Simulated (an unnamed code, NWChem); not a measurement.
Errors in the dipole moment

8 molecules with oxygen; the dipole moment in D, computed less measured. Shapes, held fixed at every level: PBE0-D4/def2-TZVP. No vibrational averaging. Dipoles are compared by magnitude; molecules under 1 D, whose direction can flip, are left out. Programs: unnamed code, NWChem 7.3.0. Measured values: NIST CCCBDB.

Levels: A = B3LYP/6-31G* (spherical functions); B = PBE0/def2-SVP; C = B3LYP-D4/def2-TZVPP.

```json
{"molecule": "HOF (SMILES OF)", "measured": "2.23", "A": "-0.26", "B": "-0.21", "C": "-0.27"}
{"molecule": "H2O (water)", "measured": "1.85", "A": "+0.22", "B": "+0.15", "C": "+0.09"}
{"molecule": "H2CO (formaldehyde)", "measured": "2.33", "A": "-0.19", "B": "-0.14", "C": "-0.02"}
{"molecule": "CHFO (SMILES O=CF)", "measured": "2.02", "A": "-0.05", "B": "-0.01", "C": "+0.07"}
{"molecule": "C2H2O (ethenone)", "measured": "1.42", "A": "-0.02", "B": "-0.07", "C": "+0.03"}
{"molecule": "C3H3NO (SMILES c1cocn1)", "measured": "1.50", "A": "+0.05", "B": "+0.05", "C": "+0.06"}
{"molecule": "C3H6O (acetone)", "measured": "2.88", "A": "-0.09", "B": "-0.01", "C": "+0.11"}
{"molecule": "C3H6O (propylene oxide)", "measured": "2.01", "A": "-0.08", "B": "-0.04", "C": "-0.09"}
```

Question: Which level does best on this set, which worst, and which err to one side?

Answer: 
```tsv
level	kind	mean error	mean absolute error	worst case
B3LYP/6-31G* (spherical functions)	global hybrid	-0.053	0.120	HOF
PBE0/def2-SVP	global hybrid	-0.035	0.085	HOF
B3LYP-D4/def2-TZVPP	global hybrid	-0.003	0.092	HOF
```

On this set PBE0/def2-SVP has the smallest mean absolute error and B3LYP/6-31G* (spherical functions) the largest. B3LYP/6-31G* (spherical functions) is too low in 6 of 8; PBE0/def2-SVP is too low in 6 of 8. All levels miss HOF on one side, which points to its shape or to the tabulated value. The tabulated value of HOF is in doubt (older tables, estimates, or at odds with other calculations) and kept here. Over the 7 molecules whose values aren't doubted the mean absolute errors are A 0.100; B 0.067; C 0.067. The smallest two are near a tie. The largest two are near a tie. The set is small.

Wall-clock times: B3LYP-D4/def2-TZVPP single point in the unnamed code (8 runs, 3 to 10 atoms), 0.25 to 7 s each on 2 to 4 threads; PBE0-D4/def2-TZVP vibrational analysis in the unnamed code (8 runs, 3 to 10 atoms), 0.8 s to 3.2 min each on 2 to 4 threads. They ran on various AMD EPYC, Arm Neoverse and Intel Xeon processors (where recorded). Each time covers all that its run computed. Some hosts were shared, so the times are rough. The unnamed code was a development build.
